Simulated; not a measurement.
Method: DFT PBE, scalar-relativistic, plane waves, PAW. Cutoff 420 eV, Γ-centred meshes of about 0.25 Å⁻¹ or finer for metals and 0.3 Å⁻¹ for insulators (2π included), Gaussian smearing. No spin polarisation.

Temperature and zero-point effects are left out.

Two forms of Sc2Ga3N3 were relaxed alike.

A.

```cif
data_structure
_symmetry_space_group_name_H-M 'I4/mmm'
_symmetry_Int_Tables_number 139
_cell_length_a 3.1064
_cell_length_b 3.1064
_cell_length_c 23.0318
_cell_angle_alpha 90.000
_cell_angle_beta 90.000
_cell_angle_gamma 90.000
_cell_volume 222.24
loop_
_atom_site_label
_atom_site_type_symbol
_atom_site_symmetry_multiplicity
_atom_site_Wyckoff_symbol
_atom_site_fract_x
_atom_site_fract_y
_atom_site_fract_z
_atom_site_occupancy
Sc1 Sc 4 e 0.50000 0.50000 0.09427 1
Ga1 Ga 2 a 0.00000 0.00000 0.00000 1
Ga2 Ga 4 e 0.00000 0.00000 0.20337 1
N1 N 4 e 0.00000 0.00000 0.09402 1
N2 N 2 b 0.50000 0.50000 0.00000 1
```

B.

```cif
data_structure
_symmetry_space_group_name_H-M 'P-3m1'
_symmetry_Int_Tables_number 164
_cell_length_a 3.3131
_cell_length_b 3.3131
_cell_length_c 12.1204
_cell_angle_alpha 90.000
_cell_angle_beta 90.000
_cell_angle_gamma 120.000
_cell_volume 115.22
loop_
_atom_site_label
_atom_site_type_symbol
_atom_site_symmetry_multiplicity
_atom_site_Wyckoff_symbol
_atom_site_fract_x
_atom_site_fract_y
_atom_site_fract_z
_atom_site_occupancy
Sc1 Sc 2 d 0.33333 0.66667 0.10830 1
Ga1 Ga 2 d 0.66667 0.33333 0.34488 1
Ga2 Ga 1 b 0.00000 0.00000 0.50000 1
N1 N 2 d 0.66667 0.33333 0.19684 1
N2 N 1 a 0.00000 0.00000 0.00000 1
```

**Question.** Which would you expect to be lower, and how large is the difference?

**Answer.** B is lower, by 29 meV/atom. A has space group I4/mmm (No. 139), 13.9 Å³/atom and no gap on its mesh; B has space group P-3m1 (No. 164), 14.4 Å³/atom and no gap. Counting N atoms around Ga and Sc (those within 1.25 times the shortest such distance or 1.15 times the sum of covalent radii, 1.27 where that leaves under three; the shortest distance is added where it exceeds 1.18 times the sum of covalent radii; a slash parts the counts of unlike sites), A has Sc 5, Ga 1 from 2.5 Å/6 and B has Sc 6, Ga 1/6 from 4.1 Å. The lower one is the more open, so pressure narrows the difference. Both come from trial cells of a structure search.

The k mesh leaves some 4 meV/atom of noise in the energy of each metallic cell. Trial moments fell under 0.15 μB along the way in I4/mmm and P-3m1; another start might hold them. With atoms moved at random, B came back. A had no clear such test and can be a saddle point.

Wall time of the runs, where recorded: PBE single point (4 runs, 8 atoms), 7.9 to 32 s each on one thread; PBE cell relaxation (2 runs, 8 atoms), 63 s to 3.9 min each on one thread; PBE phonon run, 12 min on 3 threads. They ran on AMD EPYC 9R45 (Zen 5). Launch command of the longest: `dft run input.yaml --threads 3 --pin off --max-ram 7680MiB --backend cpu --events-out ev --progress --plain --runs-dir out`. Each time covers all that its run computed. The hosts were shared, so the times are rough. The program was a development build.
